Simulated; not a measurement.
ReO3-type CrF3

The computed numbers are results of PBE+U (U_eff = 3.7 eV on Cr 3d), scalar-relativistic (collinear spin) in a plane-wave PAW code at 420 eV, 6×6×3 k-mesh, Gaussian smearing of 0.05 eV; PAW files: the program's generated set soft_2.

```yaml
crystal:
  lattice:
    - [3.85889, 0.00000, 3.85889]
    - [0.00000, 3.85889, 3.85889]
    - [0.00000, 0.00000, 7.71778]
  atoms:
    - { symbol: Cr, position: [0.00000, 0.00000, 0.00000] }
    - { symbol: F, position: [0.50000, 0.00000, 0.75000] }
    - { symbol: F, position: [0.00000, 0.00000, 0.25000] }
    - { symbol: F, position: [0.00000, 0.50000, 0.75000] }
    - { symbol: Cr, position: [0.00000, 0.00000, 0.50000] }
    - { symbol: F, position: [0.50000, 0.00000, 0.25000] }
    - { symbol: F, position: [0.00000, 0.00000, 0.75000] }
    - { symbol: F, position: [0.00000, 0.50000, 0.25000] }
```

The structure was built from a prototype; whether the compound forms in it isn't claimed. The ideal cubic cell shuts out tilts of the octahedra, which such structures often take.

Magnetic state: antiferromagnetic, site spin moments Cr 2.42, -2.42 μB.

The cell above was scaled in volume, and the atoms were relaxed at each volume within its symmetry. Energies are counted from the cell above.

At this volume the pressure is -0.05 GPa.

| V (Å³/atom) | ΔE (meV/atom) | P (GPa) | gap on the mesh (eV) | largest moment (μB) |
| --- | --- | --- | --- | --- |
| 13.58 | 15.8 | 6.8 | 3.32 | 2.37 |
| 13.79 | 8.1 | 4.7 | 3.28 | 2.38 |
| 14.08 | 1.9 | 2.2 | 3.22 | 2.40 |
| 14.37 | 0.0 | 0.0 | 3.17 | 2.42 |
| 14.65 | 2.0 | -2.1 | 3.12 | 2.43 |
| 14.94 | 7.3 | -3.9 | 3.06 | 2.45 |
| 15.37 | 21.0 | -6.2 | 2.97 | 2.47 |
| 15.80 | ? | ? | ? | ? |

(1) Fill in the withheld row.

(2) What do the points give for the equilibrium volume, the bulk modulus and its pressure derivative (third-order Birch–Murnaghan)?

Answers:

(1) ΔE (meV/atom): 40.3, P (GPa): -8.2, gap on the mesh (eV): 2.89, largest moment (μB): 2.49.

(2) V0 = 14.36 Å³/atom, B0 = 107 GPa, B0′ = 4.8.

B0·V0 = 106.8 GPa × 14.36 Å³ = 9.57 eV/atom sets the scale: near the minimum ΔE ≈ ½ B0 V0 x², with x = V/V0 − 1, and a pressure of 1.1 GPa squeezes the volume by about 1 %. At the ends of the curve: x = −5.4 % predicts 14.2 meV/atom and the run gives 15.8; x = +10.1 % predicts 48.5 meV/atom and the run gives 40.3. The curve is steeper than the parabola on the compressed side and flatter on the expanded side: the bulk modulus rises with pressure.

The site moments grow with the volume, as the open shell mixes less with its neighbours.

With a Hubbard U or exact exchange the result depends on the state in which the open shell ends, and a lower one can't be excluded. Site moments are of spin, integrated over atomic spheres.

Timing: 8 of the runs behind this (inputs of 8 atoms) took 4.2 to 56 s of wall time each (median 4.6 s), on 2 threads of Intel Xeon Platinum 8375C (Ice Lake). Launch command: `dft run input.yaml --threads 2 --pin off --max-ram 2662MiB --backend cpu --events-out ev --progress --plain --runs-dir out`. The hosts were shared, and the program was a development build.
